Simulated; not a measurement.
Theory: DFT PBE, scalar-relativistic, plane waves, PAW, and for the lanthanide a 4f-in-core norm-conserving potential. Settings: cutoff 690 eV, Γ-centred meshes spaced at most about 0.3 Å⁻¹, and about 0.25 Å⁻¹ or finer for metals (2π included), Gaussian smearing. No spin polarisation in the final relaxations.

These are static total energies at zero pressure.

Compare these two cells of CsRb₃Tb, each relaxed at this level.

A.

```
CELL_PARAMETERS angstrom
5.29702 3.05824 5.27371
-5.29702 3.05824 5.27371
0.00000 -6.11648 5.27371
ATOMIC_POSITIONS crystal
Cs 0.50000 0.50000 0.50000
Rb 0.00000 0.00000 0.50000
Rb 0.50000 0.00000 0.00000
Rb 0.00000 0.50000 0.00000
Tb 0.00000 0.00000 0.00000
```

B.

```
CELL_PARAMETERS angstrom
7.69982 0.00000 0.00000
0.00000 7.69982 0.00000
0.00000 0.00000 7.69982
ATOMIC_POSITIONS crystal
Cs 0.50000 0.50000 0.50000
Rb 0.50000 0.50000 0.00000
Rb 0.00000 0.50000 0.50000
Rb 0.50000 0.00000 0.50000
Tb 0.00000 0.00000 0.00000
```

Question: Which would you expect to be lower, and how large is the difference?

Answer: A is lower, by 234 meV/atom. A has space group R-3m (No. 166), 102.5 Å³/atom and no gap on its mesh; B has the antiperovskite type, space group Pm-3m (No. 221), 91.3 Å³/atom and no gap. Counting all near atoms (those within 1.25 times the shortest distance at each site; a plus sign parts nearer from farther groups), A has Cs 6+6, Rb 2, Tb 6 and B has Cs 6, Rb 2, Tb 12+8. The lower one is the more open, so pressure narrows the difference. Even the lower one lies +0.69 eV/atom against the reference forms of the elements (uncorrected), so neither is stable at this level. In A, Cs is surrounded by 6 Rb at 5.30 Å; Rb is surrounded by 2 Tb at 4.04 Å, 4 Rb at 5.30 Å and 2 Cs at 5.30 Å; Tb has 6 Rb at 4.04 Å. In B, Cs is surrounded by 6 Rb at 3.85 Å; Rb has 2 Cs at 3.85 Å, 4 Tb at 5.44 Å and 8 Rb at 5.44 Å; around Tb lie 12 Rb at 5.44 Å. Both come from invented guesses.

Cells relaxed within their symmetry can be saddle points.

The lanthanide is trivalent by construction, without f bands, f moments or other valences.

Run times: of two of the runs behind this (PBE cell relaxation; inputs of 5 atoms), the shorter took 44 s of wall time and the longer 4.8 min, on one thread of Intel Xeon 6975P-C (Granite Rapids). Launch command: `dft run input.yaml --threads 1 --pin off --max-ram 2560MiB --backend cpu --events-out ev --progress --plain --runs-dir out`. The hosts were shared with other jobs. The program was a development build.
